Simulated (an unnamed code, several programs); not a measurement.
AlP in the wurtzite structure, relaxed with PBE in the unnamed code (plane waves, PAW): it is hexagonal, P6_3mc (No. 186); a = 3.888 Å, c = 6.382 Å in the conventional setting, 20.88 Å³ an atom. Al is surrounded by 4 P at 2.38–2.39 Å; P is surrounded by 4 Al at 2.38–2.39 Å. The cell was then scaled with its shape and fractional coordinates held, which makes it stiffer than a relaxed compression. Computed, not measured; no magnetism was allowed, and whether the structure is a known phase isn't checked.

```tsv
V (Å³/atom)	E (meV/atom)
19.630	21.77
20.257	5.20
20.883	0.00
22.136	17.36
```

Question: Pass a cubic E = c₀ + c₁u + c₂u² + c₃u³, with u = V − 20.726 Å³, through these points.

Answer: c₀ = 0.33, c₁ = -4.080, c₂ = 12.963, c₃ = -1.0645 (meV and Å³).

Question: Where is the minimum, and what bulk modulus follows?

Answer: dE/du = 0 at u = +0.161, so V₀ = 20.89 Å³. B = V₀ d²E/dV² = 20.89 × (2c₂ + 6c₃u) = 20.89 × 24.901 = 520 meV/Å³, and 1 meV/Å³ is 0.16022 GPa: 83 GPa. A third-order Birch-Murnaghan fit to all five points gives 20.89 Å³ and 83 GPa.

Question: Predict the energy and the pressure at the withheld volume, 21.510 Å³.

Answer: With u = +0.784: E ≈ 4.59 meV and P = −dE/dV ≈ -2.29 GPa. The run gives 4.52 meV and, from its stress, -2.28 GPa.

Time and hardware: 5 of the runs behind this (PBE single point; inputs of 4 atoms) needed 1 to 1.1 s of wall time each (median 1.1 s), on 2 threads of Arm Neoverse V2. Launch command: `dft run input.yaml --threads 2 --pin off --max-ram 2764MiB --backend cpu --events-out ev --progress --plain --runs-dir out`. The hosts were shared, so the times are rough. The unnamed code was a development build.
